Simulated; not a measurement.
Calculated Mg-25 NMR of the central transition for Ca2Mg5Si8H2O24

Cell: an entry of the Crystallography Open Database (COD), ions relaxed with PBE at fixed cell.

Space group C2/m (No. 12); a = 9.8359, b = 18.0450, c = 5.2752 Å, β = 104.75°.

| site | Wyckoff | site symmetry | x | y | z |
| --- | --- | --- | --- | --- | --- |
| Ca | 4h | 2 | 0.5000 | 0.7780 | 0.5000 |
| Mg3 | 4h | 2 | 0.5000 | 0.5875 | 0.5000 |
| Mg5 | 4g | 2 | 0.5000 | 0.6762 | 0.0000 |
| Mg7 | 2a | 2/m | 0.0000 | 0.0000 | 0.0000 |
| Si8 | 8j | 1 | 0.2820 | 0.0840 | 0.2983 |
| Si12 | 8j | 1 | 0.2889 | 0.1716 | 0.8056 |
| H | 4i | m | 0.2129 | 0.0000 | 0.7679 |
| O18 | 8j | 1 | 0.1123 | 0.0858 | 0.2178 |
| O22 | 8j | 1 | 0.6182 | 0.6713 | 0.7245 |
| O26 | 4i | m | 0.1113 | 0.0000 | 0.7160 |
| O28 | 8j | 1 | 0.6348 | 0.7511 | 0.2119 |
| O32 | 8j | 1 | 0.3495 | 0.1365 | 0.1060 |
| O36 | 8j | 1 | 0.3463 | 0.1166 | 0.5960 |
| O40 | 4i | m | 0.3417 | 0.0000 | 0.2849 |

One atom of each set is listed; the run and its k-mesh use a cell of 41 atoms with edges of 10.28, 10.28, 5.28 Å.

The numbers come from a DFT calculation (r2SCAN, plane waves and PAW, scalar-relativistic, 500 eV cutoff, Γ-centred 3×3×5 k-points, Fermi–Dirac smearing 0.02 eV).

Mg-25 has I = 5/2 and Q = 199.4 mb (Pyykkö 2018); at 28.2 T its Larmor frequency is ν₀ = 73.6 MHz. Only the quadrupole interaction is simulated: positions count from each site's isotropic chemical shift, and J coupling is left out, as are shift anisotropy and dipolar coupling, which fast spinning averages.

Task: Give C_Q, η, the quadrupolar product P_Q = |C_Q|(1 + η²/3)^½, the second-order isotropic shift and the breadth of the pattern (fast magic-angle spinning) for each Mg site.

Result: 

```json
{"site": "Mg3", "first shell": "6 O at 2.07–2.09 Å", "C_Q (MHz)": "1.97", "η": "0.09", "P_Q (MHz)": "1.97", "δ_QIS (ppm)": "-4.32", "breadth (kHz)": "0.699"}
{"site": "Mg5", "first shell": "6 O at 2.02–2.13 Å", "C_Q (MHz)": "1.30", "η": "0.48", "P_Q (MHz)": "1.34", "δ_QIS (ppm)": "-2.01", "breadth (kHz)": "0.342"}
{"site": "Mg7", "first shell": "6 O at 2.07 Å", "C_Q (MHz)": "3.36", "η": "0.26", "P_Q (MHz)": "3.40", "δ_QIS (ppm)": "-12.8", "breadth (kHz)": "2.15"}
```

δ_QIS = −(ν_Q²/30ν₀²)[I(I+1) − 3/4](1 + η²/3) × 10⁶ ppm with ν_Q = 3|C_Q|/[2I(2I−1)]; it falls as 1/B₀² in ppm, and the breadth as 1/B₀ in kHz.

The largest force is 0.4 eV/Å, so the atoms aren't at the calculated equilibrium and relaxing them would move these values. The entry's hydrogen positions were far off; the other atoms hardly move on relaxation.

Hardware: 4 threads of Intel Xeon 6975P-C (Granite Rapids) (x86_64; 16 cores open to the job, memory cap 8.0 GiB, no GPU), a shared host with a load of 0.5 a core. Wall time 54 s, CPU time 3.1 min, peak memory 3.6 GiB.
